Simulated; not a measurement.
Elements on the sites of an ideal zinc blende lattice, at a guessed lattice constant:

```
CELL_PARAMETERS angstrom
2.75973 2.75973 5.51947
-2.75973 -2.75973 5.51947
8.27920 -5.51947 2.75973
ATOMIC_POSITIONS crystal
P 0.57500 0.87500 0.60000
P 0.47500 0.37500 0.80000
P 0.97500 0.87500 0.80000
P 0.37500 0.87500 0.00000
P 0.77500 0.87500 0.20000
P 0.67500 0.37500 0.40000
P 0.17500 0.87500 0.40000
P 0.07500 0.37500 0.60000
P 0.87500 0.37500 0.00000
P 0.27500 0.37500 0.20000
Ga 0.10000 0.50000 0.80000
Ga 0.00000 0.00000 0.00000
Ga 0.30000 0.50000 0.40000
Ga 0.50000 0.50000 0.00000
Ga 0.90000 0.50000 0.20000
In 0.20000 0.00000 0.60000
In 0.60000 0.00000 0.80000
In 0.40000 0.00000 0.20000
In 0.80000 0.00000 0.40000
In 0.70000 0.50000 0.60000
```

Cell and atoms were relaxed without symmetry on coarser meshes and computed once more. These are results of DFT PBE, scalar-relativistic, plane waves, PAW, not measurements.

Settings: cutoff 420 eV, Γ-centred mesh 5×5×4 on the computed 20-atom cell, Gaussian smearing of 0.02 eV; no spin polarisation.

The relaxation ran on 2×2×2 (shifted) and then 3×3×2 k points with a smearing of 0.1 eV, from sites shaken by 0.02 Å.

Task: What does the relaxation give?

Result: A volume of 23.55 Å³/atom and a gap on the mesh of 0.72 eV. It lies 0.31 eV/atom below the elements' standard states (static lattices, no corrections for gases). The atoms leave their sites by 0.11 Å (root mean square) and 0.18 Å at most, and the cell stretches by up to 0.1 % at fixed volume.

```yaml
crystal:
  lattice:
    - [2.86656, 2.86747, 5.72413]
    - [-2.86998, -2.86949, 5.72686]
    - [8.60276, -5.73628, 2.86118]
  atoms:
    - { symbol: P, position: [0.58116, 0.88179, 0.59891] }
    - { symbol: P, position: [0.45995, 0.38650, 0.81387] }
    - { symbol: P, position: [0.97915, 0.86284, 0.81324] }
    - { symbol: P, position: [0.35982, 0.86242, 0.00317] }
    - { symbol: P, position: [0.79101, 0.86179, 0.18566] }
    - { symbol: P, position: [0.67384, 0.38911, 0.38578] }
    - { symbol: P, position: [0.18240, 0.86131, 0.40315] }
    - { symbol: P, position: [0.09026, 0.38867, 0.60298] }
    - { symbol: P, position: [0.87317, 0.36883, 0.99930] }
    - { symbol: P, position: [0.26608, 0.38969, 0.20326] }
    - { symbol: Ga, position: [0.09804, 0.49943, 0.80797] }
    - { symbol: Ga, position: [0.00035, 0.99728, 0.00011] }
    - { symbol: Ga, position: [0.30219, 0.50205, 0.39885] }
    - { symbol: Ga, position: [0.49504, 0.49994, 0.00679] }
    - { symbol: Ga, position: [0.90421, 0.49975, 0.19106] }
    - { symbol: In, position: [0.19730, 0.00222, 0.60711] }
    - { symbol: In, position: [0.59698, 0.00079, 0.80831] }
    - { symbol: In, position: [0.40025, 0.00145, 0.19902] }
    - { symbol: In, position: [0.80624, 0.00195, 0.38982] }
    - { symbol: In, position: [0.70224, 0.50048, 0.60029] }
```

An odd mesh misses points on the zone edge, so a gap read on it can be too wide.

Cost: 2 runs of about 16 core-minutes in all (earlier runs that led there not counted), on Arm Neoverse V1 (shared hosts).